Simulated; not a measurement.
Below is a relaxed structure of Sn2Te. The cell was found from a proposed guess, not taken from experiment.

All numbers below come from DFT PBE, scalar-relativistic, plane waves, PAW. Cutoff 420 eV, Γ-centred mesh, Gaussian smearing, no spin polarisation.

```
Sn Te
1.0
     4.30014    0.00000    0.00000
    -2.15007    3.72403    0.00000
     0.00000    0.00000    5.78864
Sn Te
2 1
Cartesian
  0.0000 2.4827 1.9522
  2.1501 1.2413 3.8364
  0.0000 0.0000 0.0000
```

The zero of energy is the elements' standard structures at the same level; no fitted shifts are applied. The references include grey tin.

Problem. Find its symmetry and describe it.

Solution. P-3m1 (No. 164), the anti-cadmium iodide type. Conventional cell: a = 4.300 Å, c = 5.789 Å. Sn is surrounded by 3 Sn at 3.12 Å and 3 Te at 3.16 Å; around Te lie 6 Sn at 3.16 Å.

Problem. How far does it lie from the elements in energy?

Solution. −0.04 eV/atom.

Problem. Is it a metal?

Solution. Yes, bands cross the Fermi level on the 12×12×8 mesh.

The last run used a 12×12×8 mesh (in the run's order of axes) for its 3-atom cell and Gaussian smearing of 0.10 eV. Spin–orbit coupling, which can matter for Te, is left out. The reference form of Te is held partly by dispersion forces, which this level lacks. Symmetry constrained the relaxation, so the result can be a saddle point. Another cell of the same search, in Cm, lies 105 meV/atom lower, so this cell isn't the stable form at this level.

Time and hardware: 3 of the runs behind this (PBE cell relaxation; inputs of 3 to 9 atoms) took 5.9 s to 3.7 min of wall time each, on one thread of Intel Xeon 6975P-C (Granite Rapids). Launch command: `dft run input.yaml --threads 1 --pin off --max-ram 2560MiB --backend cpu --events-out ev --progress --plain --runs-dir out`. The hosts were shared with other jobs. The program was a development build.
